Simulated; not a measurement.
Energy ranking of Ti₅Si₂S structures

Level of theory: DFT PBE, scalar-relativistic, plane waves, PAW. Settings: cutoff 420 eV, Γ-centred meshes spaced at most about 0.3 Å⁻¹, and about 0.25 Å⁻¹ or finer for metals (2π included), Gaussian smearing. Cells run with spin keep no moment; the others have no spin polarisation.

Formation energies are uncorrected and refer to the elements' standard structures at the same level.

Temperature and zero-point effects are left out. Only the structures computed here compete, so a lower one can exist. The reference form of S is held partly by dispersion forces, which this level lacks.

Invented guesses were relaxed alike, and ends that match in structure were merged. ΔE counts from the first row. Coordination counts S or Si atoms around Ti (for each partner element, those within 1.25 times its shortest distance or 1.15 times the sum of covalent radii, where it is the nearest in units of that sum or under 1.3; a plus sign parts groups by distance over the sum of covalent radii; a slash parts the counts of unlike sites). The ends were matched against large subsets of the Crystallography Open Database and the Materials Project, so a missing match doesn't prove that a structure is unreported.

```tsv
#	reached from	type and space group	atoms	Å³/atom	coordination	ΔE (meV/atom)	gap on mesh (eV)	in databases
1	a cell proposed by chemical analogy	I4/mcm (No. 140)	16	15.0	Ti 5/4+2	0	0.00	no match
2	a cell proposed by chemical analogy	I4/mcm (No. 140)	16	15.1	Ti 4/6	74	0.00	no match
3	a cell proposed by chemical analogy	P4/mmm (No. 123)	8	15.1	Ti 5/8	252	0.00	no match
4	Al5CuW2 type (P4/mmm)	P4/mmm (No. 123)	8	15.2	Ti 6	306	0.00	no match
5	random cell	P4/mmm (No. 123)	8	15.3	Ti 4/6	443	0.00	no match
6	random cell	I4/mmm (No. 139)	8	16.2	Ti 2/1+4	501	0.00	no match
```

The lowest: Space group I4/mcm (No. 140), tetragonal, a = 6.399 Å, c = 11.711 Å. Ti on a site of symmetry 4/m is surrounded by 4 Si at 2.50 Å, 2 S at 2.93 Å and 8 Ti at 2.98 Å; Ti on a site of symmetry m has 3 Si at 2.55–2.61 Å, 2 S at 2.65 Å, 1 Ti at 2.77 Å and 5 Ti at 2.98–3.12 Å; around Si lie 1 Si at 2.40 Å and 8 Ti at 2.50–2.61 Å; S has 8 Ti at 2.65 Å and 2 Ti at 2.93 Å. Its energy over the elements is −0.83 eV/atom. Whether it is stable depends on the other phases of the system, which aren't compared here. An observed structure of this formula, if there is one, may be missing.

```xyz
16
Lattice="-3.1997 3.1997 5.8556 3.1997 -3.1997 5.8556 3.1997 3.1997 -5.8556" Properties=species:S:1:pos:R:3 pbc="T T T"
Ti    0.0000    0.0000    0.0000
Ti    0.0000    0.0000    5.8556
Ti    1.0554    4.2551   -1.7757
Ti    1.0554    4.2551    1.7757
Ti    2.1442    1.0554   -1.7757
Ti    1.0554    2.1442    4.0799
Ti    1.0554    2.1442    7.6313
Ti    2.1442    1.0554    1.7757
Ti    2.1442   -1.0554    7.6313
Ti    2.1442   -1.0554    4.0799
Si    2.3511    0.8486    5.8556
Si    0.8486    2.3511    0.0000
Si    4.0483    0.8486    0.0000
Si   -0.8486    2.3511    5.8556
S     0.0000    0.0000    8.7834
S     0.0000    0.0000    2.9278
```

The second: Space group I4/mcm (No. 140), tetragonal, a = 9.728 Å, c = 5.104 Å. Around Ti on a site of symmetry m lie 2 S at 2.53 Å, 2 Si at 2.59–2.62 Å, 9 Ti at 2.92–3.17 Å and 2 Si at 2.95 Å; around Ti on a site of symmetry -42m lie 2 Ti at 2.55 Å, 4 Si at 2.58 Å and 8 Ti at 3.17 Å; Si is surrounded by 6 Ti at 2.58–2.62 Å and 4 Ti at 2.95 Å; around S lie 8 Ti at 2.53 Å and 2 S at 2.55 Å. Counting S or Si atoms around Ti, the first has Ti 5/4+2 and the second has Ti 4/6. The first holds Si–Si pairs (shortest 2.40 Å); in the second the shortest Si–Si distance is 3.50 Å. Cells relaxed within their symmetry can be saddle points. Some structure types and database cells were kept out of the candidates from the start, so a known form may be missing.
